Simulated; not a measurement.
**NaFeO2-type NaGdS2**

Level of theory: DFT, PBE+U (U_eff = 6 eV on Gd 4f), scalar-relativistic, collinear spin; plane waves to 420 eV with PAW datasets, 8×8×8 k-mesh, Gaussian smearing of 0.05 eV. The datasets are the program's generated set soft_2.

```
CELL_PARAMETERS angstrom
2.01877 1.16554 6.69073
-2.01877 1.16554 6.69073
0.00000 -2.33108 6.69073
ATOMIC_POSITIONS crystal
Na 0.50000 0.50000 0.50000
Gd 0.00000 0.00000 0.00000
S 0.25708 0.25708 0.25708
S 0.74292 0.74292 0.74292
```

The start was a prototype's sites filled with these elements; the Crystallography Open Database holds the compound in this structure.

The geometry is fixed. Moments are started on Gd in several ways. q is the propagation vector of an order in a doubled cell, in units of this cell's reciprocal vectors; doubled cells take an equivalent mesh or are counted from a ferromagnetic run in the same cell, unless said otherwise. Energies count from the first row, the state in which the cell was relaxed.

The starts:
- ferromagnetic
- no spin polarisation
- antiparallel, q = (0, 0, 1/2)
- antiparallel, q = (0, 1/2, 1/2)
- antiparallel, q = (1/2, 1/2, 1/2)

Problem. Which start ends lowest?

Solution. None is resolved: all magnetic starts end within 0.1 meV/atom of each other.

```csv
start,largest typed moment (μB),ΔE (meV/atom),gap on the mesh (eV),P (GPa),final spin moments (μB)
ferromagnetic,7.68*,0.0,1.99,0.0,Gd 6.98
no spin polarisation,0.00,2678.8,metal,-0.4,none
"antiparallel, q = (0, 0, 1/2)",7.00*,-0.1,2.26,0.0,"Gd 6.98, -6.98"
"antiparallel, q = (0, 1/2, 1/2)",7.00*,-0.1,2.26,0.0,"Gd 6.98, -6.98"
"antiparallel, q = (1/2, 1/2, 1/2)",7.00*,0.0,2.15,0.0,"Gd 6.98, -6.98"
```

A star marks runs that didn't start from the typed moments alone: they went on from the state of an earlier run.

The row without spin polarisation prices the pairing of the open shell's electrons, in one of several fillings that the shell can take under U, not a magnetic ordering energy.

Only orders that fit these small cells were tried, so the real crystal's order may be another.

Hund's first rule gives Gd³⁺ with 7 f electrons 7 unpaired spins, a spin moment of 7 μB; the run has 6.98 μB on Gd (atomic spheres) and 7.04 f electrons on orthogonalised orbitals. The moment is close to the ion's, so in this run the shell is localised and nearly fully polarised.

Spin–orbit coupling, which matters for such heavy elements, is left out. Site moments are of spin, integrated over atomic spheres.

The open shells may stand above their lowest state.

Cost: 7 of the runs behind this (inputs of 4 to 8 atoms) took 20 s to 3.8 min of wall time each (median 97 s), on 2 threads (processor not recorded). Among them: PBE+U fixed-volume relaxation (4 atoms), 97 s; PBE+U single point (5 runs, 4 to 8 atoms), 20 s to 3.8 min each. The times give a sense of scale, and aren't a controlled comparison. The program was a development build.
